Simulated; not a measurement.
input.yaml

```yaml
crystal:
  lattice:
    - [14.0, 0.0, 0.0]
    - [0.0, 14.4, 0.0]
    - [0.0, 0.0, 14.8]
  atoms:
    - { symbol: Mo, position: [0.5, 0.5, 0.5], spin: 8.0 }
  symmetry: { detect: false, time_reversal: true }
hamiltonian:
  xc: pbe
  pseudopotentials:
    kind: paw
    paw:
      Mo: "pseudopotentials/Mo.paw"
basis:
  ecutwfc: 420
  fft_grid_basis: typed
kpoints:
  mp_grid: { grid: [1, 1, 1], shift: [0, 0, 0] }
magnetization:
  spin_polarized: true
scf:
  occupations: { method: fermi_dirac, width: 0.01 }
```

and its output:

```
Warning: where an SCF of this run starts from atoms to list the orders of its open shells, Mo (site 0, from 0) starts with 5.00 μB on its 4d shell and 1.00 μB on its 5s shell, in the place of the 8.00 μB that the deck gives it: its open shells can hold no more by Hund's first rule. To start from spheres of the given moment, type scf.initial_density.shell_occupations: []
Engine: dft, aarch64-unknown-linux-gnu
Pseudopotentials: kind: paw
Pseudopotential: Mo, paw, valence charge 14, recommended cutoff 420 eV (normal) 
Functional definition: PBE
  parameter kappa = 0.804
  parameter beta = 0.06672455060314922
  exchange = pbe_x(kappa = kappa, mu = beta*pi^2/3)
  correlation = pbe_c(beta = beta)
Crystal: 1 atoms, lattice volume = 2983.680 Å³
Basis set: ecut = 420 eV, 58327 PW (Γ)
Bands: 15, of which v1, the nominal top of the filled ones, is band 7 counted from 1 (6 counted from 0)
Symmetry: 1 space group operations
k-points: 1
Non-local potential: Mo, projectors of the file, l = 0: 3, l = 1: 2, l = 2: 2, l = 3: 1
PAW form: soft (Blöchl's): semilocal exchange-correlation on the pseudo side does not see the compensation charge
PAW one-centre angular grid: Mo, 590 points (default); XC on 64 Gauss nodes
Initial density: superposition of atomic densities (neutral atoms: chi_scale 0, normalization atom)
Starting moments: Σ|m| = 8 μB on 1 of 1 site
Initial wavefunctions: pseudopotential atomic-orbital guess
Functional: x = pbe(κ = 0.804, μ = 0.2195149727645171), c = pbe(β = 0.06672455060314922)
iter 1 solved again at ethr=5.48e-4 eV; its pass at ethr=3.10e-3 eV (dr2=7.67e-2 eV) is discarded
SCF iter   1: F=—  HF=-4949.709345 eV  |F-HF|=—  |Δ(HF+E_count)|=         —  Δρ=8.81e-4 (↑8.81e-4 ↓4.74e-4)  dr2=8.27e-2  dr2_m=7.06e-3  M=6.000 μB ∫|m|=6.006 μB  β_m=0.30  ethr=5.48e-4  ⟨swp⟩=2.0  Hψ=246  notcnv=0
Mixer restart at iter 1: flushing history
spin=Collinear: Resta preconditioning applied to the charge; magnetization (m = ρ↑ − ρ↓) channel mixes plain (no charge-response kernel on spin).
SCF iter   2: F=—  HF=-4949.708441 eV  |F-HF|=—  |Δ(HF+E_count)|=   9.04e-4  Δρ=4.71e-4 (↑4.71e-4 ↓2.76e-4)  dr2=1.31e-2  dr2_m=3.22e-3  M=6.000 μB ∫|m|=6.006 μB  β_m=0.39  ethr=5.48e-4  ⟨swp⟩=3.5  Hψ=65  notcnv=0
SCF iter   3: F=—  HF=-4949.711656 eV  |F-HF|=—  |Δ(HF+E_count)|=   3.21e-3  Δρ=2.70e-4 (↑2.70e-4 ↓1.32e-4)  dr2=1.06e-3  dr2_m=1.02e-3  M=6.000 μB ∫|m|=6.006 μB  β_m=0.61  ethr=9.34e-5  ⟨swp⟩=3.0  Hψ=74  notcnv=0  defer=1
SCF iter   4: F=—  HF=-4949.711500 eV  |F-HF|=—  |Δ(HF+E_count)|=   1.55e-4  Δρ=2.82e-5 (↑2.37e-5 ↓2.82e-5)  dr2=3.19e-6  dr2_m=1.72e-5  M=6.000 μB ∫|m|=6.006 μB  β_m=0.73  ethr=7.59e-6  ⟨swp⟩=5.0  Hψ=87  notcnv=0  defer=1
SCF iter   5: F=—  HF=-4949.711554 eV  |F-HF|=—  |Δ(HF+E_count)|=   5.42e-5  Δρ=3.70e-6 (↑3.70e-6 ↓8.40e-7)  dr2=1.25e-6  dr2_m=9.85e-8  M=6.000 μB ∫|m|=6.006 μB  β_m=0.82  ethr=2.28e-8  ⟨swp⟩=3.0  Hψ=71  notcnv=0  defer=5
SCF iter   6: F=—  HF=-4949.711556 eV  |F-HF|=—  |Δ(HF+E_count)|=   1.28e-6  Δρ=3.01e-7 (↑3.01e-7 ↓1.63e-7)  dr2=1.17e-8  dr2_m=5.28e-10  M=6.000 μB ∫|m|=6.006 μB  β_m=0.67  ethr=8.90e-9  ⟨swp⟩=2.5  Hψ=43  notcnv=0  defer=5
iter 7 met the thresholds in force, and the SCF goes on: an eigenvalue changes by 3.38 meV, over its tolerance of 0.05 meV (output.eigenvalues, Limitations)
SCF iter   7: F=-4949.711556 eV  HF=-4949.711556 eV  |F-HF|=4.08e-8  |Δ(HF+E_count)|=   1.26e-9  Δρ=1.05e-7 (↑1.05e-7 ↓5.20e-8)  dr2=3.64e-10  dr2_m=1.06e-10  M=6.000 μB ∫|m|=6.006 μB  β_m=0.74  ethr=8.35e-11  ⟨swp⟩=1.0  Hψ=80  notcnv=0
iter 8 met the thresholds in force, and the SCF goes on: an eigenvalue changes by 1.47 meV, over its tolerance of 0.50 meV (output.eigenvalues, Limitations)
SCF iter   8: F=-4949.711556 eV  HF=-4949.711556 eV  |F-HF|=3.90e-10  |Δ(HF+E_count)|=   4.08e-8  Δρ=1.68e-8 (↑1.68e-8 ↓1.24e-8)  dr2=1.35e-12  dr2_m=5.65e-12  M=6.000 μB ∫|m|=6.006 μB  β_m=1.00  ethr=2.60e-12  ⟨swp⟩=1.0  Hψ=78  notcnv=0
Mixer restart at iter 8: flushing history
SCF iter   9: F=-4949.711556 eV  HF=-4949.711556 eV  |F-HF|=1.82e-12  |Δ(HF+E_count)|=  3.94e-10  Δρ=4.92e-9 (↑4.92e-9 ↓2.09e-9)  dr2=2.08e-12  dr2_m=1.09e-13  M=6.000 μB ∫|m|=6.006 μB  ethr=1.00e-12  ⟨swp⟩=1.0  Hψ=71  notcnv=0
SCF 1 converged in 9 iterations: F = -4949.711556 eV  dr2 = 2.08e-12
iteration 9: the least curvature of the free energy that was read at this close is 0.791 (0.928 in the run's own bands): not negative
SCF converged after 9 iterations
an eigenvalue changed by more than its tolerance at an iteration that met the thresholds in force, so the SCF went on 2 times, its first undamped step at iteration 8: the last check found none over its tolerance
Magnetization: 6.0000 μB (10.0000 up, 4.0000 down)
Absolute magnetization: 6.0060 μB (∫|ρ↑−ρ↓|, with the PAW one-centre terms)
Spin contamination: 0.0006 ħ² per cell (⟨S²⟩ above its minimum at these occupations)
Per-site moments (μB) at R_I (Å): [(5.999877090939689, 5.775)]
Free energy (F): -4949.711556 eV
Harris-Foulkes:  -4949.711556 eV  (|F-HF|=1.82e-12)
Internal energy: -4949.711556 eV  (E = F + TS)
E sigma→0 (E₀):  -4949.711556 eV
Fermi energy:    -2.965586 eV
--- Per-component energies (eV) ---
  E_band       = -377.767543
  E_kinetic    = 441.236213
  E_local      = -3162.118179  (includes V_loc(G=0)·N_el)
  E_nonlocal   = 151.491426
  E_hartree    = 1281.701535
  E_xc         = -179.431829
  E_vxc        = -223.327838  (∫ρ·V_xc dr)
  E_paw        = -3204.689073  (= ΣΔE_a)
  E_vpaw       = -148.452203  (= ΣTr[D̂ρ^β])
  E_aug_tail   = 0.000045  (compensation charges beyond the density's cutoff)
  E_ewald      = -277.901696
  E_smearing   = -0.000000  (= −TS)
  E_closure    = -0.000000  (closes the sum)
  Σ components = -4949.711556   (vs F -4949.711556, Δ=0.00e0)
--- Band table (eV) ---
  k-point 0 ↑: bands = ["-64.6274", "-38.9213", "-38.9213", "-38.9213", "-4.4680", "-4.4263", "-4.4263", "-4.4263", "-4.4263", "-4.4263", "-1.1526", "-1.1513", "-1.1497", "-0.1150", "0.5364"]
  k-point 0 ↓: bands = ["-61.9697", "-35.9357", "-35.9357", "-35.9357", "-1.5210", "-1.0338", "-1.0336", "-1.0334", "-1.0334", "-1.0334", "0.2179", "0.7344", "0.7663", "0.8009", "0.8350"]
```

Launched by

```sh
dft run input.yaml --threads 4 --pin off --max-ram 8192MiB --backend cpu --events-out ev --progress --plain --runs-dir out
```

On 4 threads of Arm Neoverse V2 (shared host) this took about 9.9 s of wall time and 37 s of CPU time, with 1.6 GiB at the peak.
